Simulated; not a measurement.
# Al2GaN3: which arrangement of Al and Ga?

All numbers below come from an electronic-structure code, DFT PBE, scalar-relativistic, plane waves, PAW. All cells share a 420 eV cutoff and Γ-centred k meshes spaced about 0.3 Å⁻¹ or finer (0.25 for metals, 2π included). No spin polarisation.

These are static total energies at zero pressure. Each row is a relaxed arrangement of Al and Ga on shared sites of the zinc blende type. The column n gives the unlike atoms among the 12 nearest shared sites, averaged over those sites; energies count from the lowest row.

```
row      space group    source  atoms  n (of 12)  V (Å³/atom)  gap on mesh (eV)  ΔE (meV/atom)
  1   P3m1 (No. 156)  invented      6       4.00        11.03              2.82            5.1
  2  I-4m2 (No. 119)  invented      6       5.33        11.02              3.02              ?
  3    Imm2 (No. 44)  invented      6       6.67        11.02              3.06            0.0
```

The cell of row 2:

```yaml
crystal:
  lattice:
    - [-1.57551, 1.57551, 6.66035]
    - [1.57551, -1.57551, 6.66035]
    - [1.57551, 1.57551, -6.66035]
  atoms:
    - { symbol: Al, position: [0.66858, 0.66858, 0.00000] }
    - { symbol: Al, position: [0.33142, 0.33142, 0.00000] }
    - { symbol: Ga, position: [0.00000, 0.00000, 0.00000] }
    - { symbol: N, position: [0.75000, 0.25000, 0.50000] }
    - { symbol: N, position: [0.08811, 0.58811, 0.50000] }
    - { symbol: N, position: [0.41189, 0.91189, 0.50000] }
```

Problem. Take rows 1 and 3 to fix a model with nearest pairs alone, and estimate the missing value.

Solution. The slope is (0.0 − 5.1)/(6.67 − 4.00) = -1.91 meV/atom for each unlike neighbour. At n = 5.33 that gives 5.1 + (-1.91) × (5.33 − 4.00) = 2.6 meV/atom. The computed value is 1.8 meV/atom, so the model is off by +0.8. For this one row the model comes near; strain from unlike sizes and farther pairs are left out.

Kohn–Sham gaps at this level usually fall short of measured ones. The lowest form computed is outside the table: Cmc2_1, 14 meV/atom below the lowest row. Only small cells were tried; in real samples the shared sites are often disordered. Some types were kept out of the candidates beforehand, so the set may lack a known form.

Timing: 10 of the runs behind this (PBE cell relaxation; inputs of 6 to 12 atoms) took 15 s to 4 min of wall time each (median 77 s), on one thread of Arm Neoverse N1. Launch command: `dft run input.yaml --threads 1 --pin off --max-ram 2560MiB --backend cpu --events-out ev --progress --plain --runs-dir out`. The hosts were shared, and the program was a development build.
